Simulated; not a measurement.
Method: DFT PBE, scalar-relativistic, plane waves, PAW. All cells share a 420 eV cutoff and Γ-centred k meshes spaced at most about 0.3 Å⁻¹ (about 0.25 or finer for metals, 2π included). No spin polarisation.

All energies are static (0 K, no zero-point motion).

Two forms of MgH₅W were relaxed alike.

1.

```yaml
crystal:
  lattice:
    - [2.94135, 0.00000, 0.00000]
    - [0.00000, 2.94135, 0.00000]
    - [0.00000, 0.00000, 6.64012]
  atoms:
    - { symbol: Mg, position: [0.00000, 0.00000, 0.50000] }
    - { symbol: H, position: [0.00000, 0.50000, 0.18409] }
    - { symbol: H, position: [0.50000, 0.00000, 0.18409] }
    - { symbol: H, position: [0.00000, 0.50000, 0.81591] }
    - { symbol: H, position: [0.50000, 0.00000, 0.81591] }
    - { symbol: H, position: [0.50000, 0.50000, 0.00000] }
    - { symbol: W, position: [0.00000, 0.00000, 0.00000] }
```

2.

```yaml
crystal:
  lattice:
    - [2.88990, 0.00000, 0.00000]
    - [0.00000, 2.88990, 0.00000]
    - [0.00000, 0.00000, 6.44147]
  atoms:
    - { symbol: Mg, position: [0.50000, 0.50000, 0.00000] }
    - { symbol: H, position: [0.00000, 0.50000, 0.31226] }
    - { symbol: H, position: [0.00000, 0.50000, 0.68774] }
    - { symbol: H, position: [0.50000, 0.00000, 0.31226] }
    - { symbol: H, position: [0.50000, 0.00000, 0.68774] }
    - { symbol: H, position: [0.00000, 0.00000, 0.00000] }
    - { symbol: W, position: [0.00000, 0.00000, 0.50000] }
```

Question: Which would you expect to be lower, and how large is the difference?

Answer: Cell 2 is lower, by 67 meV/atom. Cell 1 has space group P4/mmm (No. 123), 8.2 Å³/atom and no gap on its mesh; cell 2 has space group P4/mmm (No. 123), 7.7 Å³/atom and no gap. Counting H atoms around Mg and W (those within 1.25 times the shortest such distance or 1.15 times the sum of covalent radii; a plus sign parts nearer from farther groups; the shortest distance is added where it is long for a bond), cell 1 has Mg 8 from 2.6 Å, W 12 and cell 2 has Mg 4+8, W 8. The denser one is the lower, and pressure would at first widen the difference. Even the lower one lies +0.18 eV/atom against the reference forms of the elements (uncorrected), so neither is stable at this level. In cell 1, around Mg lie 8 H at 2.56 Å, 4 Mg at 2.94 Å and 2 W at 3.32 Å; around H on a site of symmetry 2mm lie 2 H at 1.91 Å, 2 W at 1.91 Å, 4 H at 2.08 Å, 1 H at 2.44 Å and 2 Mg at 2.56 Å; W is surrounded by 8 H at 1.91 Å, 4 H at 2.08 Å, 4 W at 2.94 Å and 2 Mg at 3.32 Å; 1 more site not described. In cell 2, around Mg lie 4 H at 2.04 Å and 8 H at 2.48 Å; around H on a site of symmetry 2mm lie 2 W at 1.88 Å and 4 H at 2.04 Å; around W lie 8 H at 1.88 Å and 4 W at 2.89 Å; 1 more site not described. Both come from invented guesses.

Spin–orbit coupling, which can matter for W, is left out. With hydrogen, zero-point motion can shift such differences by 10 meV/atom or more. Cells relaxed within their symmetry can be saddle points.
